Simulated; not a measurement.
Free-standing sheet of LuSI:

```
Lu S I
1.0
     4.02585    0.00000    0.00000
    -2.01293    3.48649    0.00000
     0.00000    0.00000   32.00000
Lu S I
1 1 1
Direct
  0.00000 0.00000 0.50973
  0.33333 0.66667 0.54521
  0.66667 0.33333 0.44506
```

All numbers below come from DFT PBE+D3(BJ), scalar-relativistic, plane waves, PAW. Plane waves to 420 eV, a k mesh through Γ of 9×9×1 on the computed 3-atom cell and Gaussian smearing (0.02 eV); no spin polarisation. No periodic images along c.

Without a field its gap is 3.11 eV.

Problem. An external electric field is applied along +c with the atoms held. How do the gap, the energy and the largest force respond?

Solution. 
```tsv
field (V/Å)	gap	ΔE (meV/cell)	largest force (eV/Å)
-0.20	3.07 eV	-21.7	0.087
+0.10	3.13 eV	5.1	0.041
+0.20	3.16 eV	6.2	0.084
+0.35	3.19 eV	0.8	0.149
```

All gaps are read on the mesh alone.

Spin-orbit coupling is left out, which matters for the bands of heavy elements. The sheet is a generated trial structure of the 1T type, which may not exist. An odd k mesh misses the midpoints of the zone's edges, so a slab's gap and band edges read on it can be off.

The energies follow ΔE = −p·F − ½·α·F² with |p| = 0.070 e·Å and α = 0.387 e·Å²/V a cell (5.6 Å³ as a polarisability volume), for clamped atoms.

Wall times with 3 atoms in the input: PBE+D3(BJ) single point (4 runs), 22 s each; PBE+D3(BJ) cell relaxation, 29 s. They ran on 2 threads of Arm Neoverse V1. The times give a sense of scale, and aren't a controlled comparison. The hosts were shared, so the times are rough. The program was a development build.
